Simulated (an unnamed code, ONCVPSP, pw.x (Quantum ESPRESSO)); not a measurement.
**silicon (Si): does the ONCV potential hold in the solid?**

ONCVPSP 4.0.1.1 (patched build) input, shortened (lines: element, Z, core and valence counts, functional; n l f; lmax; l rc ep ncon nbas qcut; lloc lpopt rc5 dvloc0; l nproj debl; icmod fcfact rcfact), PBE, scalar-relativistic:

```
  Si 14.00    3    2        4      upf
    1    0    2.00
    2    0    2.00
    2    1    6.00
    3    0    2.00
    3    1    2.00
    2
    0    1.85    0.00    4    8    4.00
    1    2.20    0.00    4    7    4.00
    2    2.64    0.16    4    8    4.10
    4    5    1.70    3.00
    0    2    0.80
    1    2    3.90
    2    2    3.10
    3    4.00    1.10
```

Atomic tests: cutoffs needed: 7.2 Ha and 23 Ha (the cutoffs (Ha) at which the residual kinetic energy of the hardest occupied pseudo-wave falls to 1 and 0.1 mHa per electron) The cutoffs count occupied waves only; projector 2 of the d channel, the hardest unoccupied one, needs 41 Ha at the loose tolerance.; ghost test: no bound ghost flagged; no localised positive-energy state flagged; largest excitation error: +67 meV (all-electron minus pseudo) for 3s1 3p0, out of 4 test configurations.

Crystal test: diamond Si in pw.x 7.5, no spin, 8³ k-points, Fermi–Dirac smearing 0.01 Ry, cutoffs 55/220 Ry. The reference is all-electron LAPW (unnamed code) with the same functional, mesh and smearing; V0 and B0 come from Birch–Murnaghan fits to the pressures at five volumes. Errors are pseudo minus all-electron; Δ is the rms difference of the E(V) curves that follow from these fits, minima aligned, over ±6 % about the mean V0. Mesh and smearing are coarse, so the numbers serve the comparison and aren't converged zero-temperature values; the lattice is a test structure that the element need not adopt.

```json
{"V (Å³/atom)": "19.440", "P all-electron (GPa)": "5.01", "P pseudo (GPa)": "5.11"}
{"V (Å³/atom)": "19.951", "P all-electron (GPa)": "2.31", "P pseudo (GPa)": "2.44"}
{"V (Å³/atom)": "20.463", "P all-electron (GPa)": "-0.05", "P pseudo (GPa)": "0.10"}
{"V (Å³/atom)": "20.975", "P all-electron (GPa)": "-2.12", "P pseudo (GPa)": "-1.95"}
{"V (Å³/atom)": "21.486", "P all-electron (GPa)": "-3.93", "P pseudo (GPa)": "-3.75"}
```

All-electron: a0 = 5.469 Å (V0 = 20.45 Å³/atom), B0 = 88.5 GPa.

Pseudopotential: mean pressure error (GPa): +0.15; a0 (Å): 5.472; a0 error (%): +0.06; B0 error (%): -1.5; Δ (meV/atom): 0.7. The largest radius (2.64 bohr) exceeds half the bond length (2.24 bohr), so the spheres overlap, which is one possible source of error among others.

Task: At the middle volume, how do free energy and pressure move when the wave cutoff is lowered (ecutrho kept at four times it)?

Result:

| cutoff (Ry) | shift of F (meV/atom) | shift of P (GPa) |
| --- | --- | --- |
| 25 | +7.1 | -0.03 |
| 33 | +3.1 | +0.03 |
| 44 | +2.2 | +0.01 |

The run at the middle volume (29 k-points, 7 iterations) took about 16 s on one core of a shared host (Neoverse-N1, 64 threads, 124 GiB, load 58).
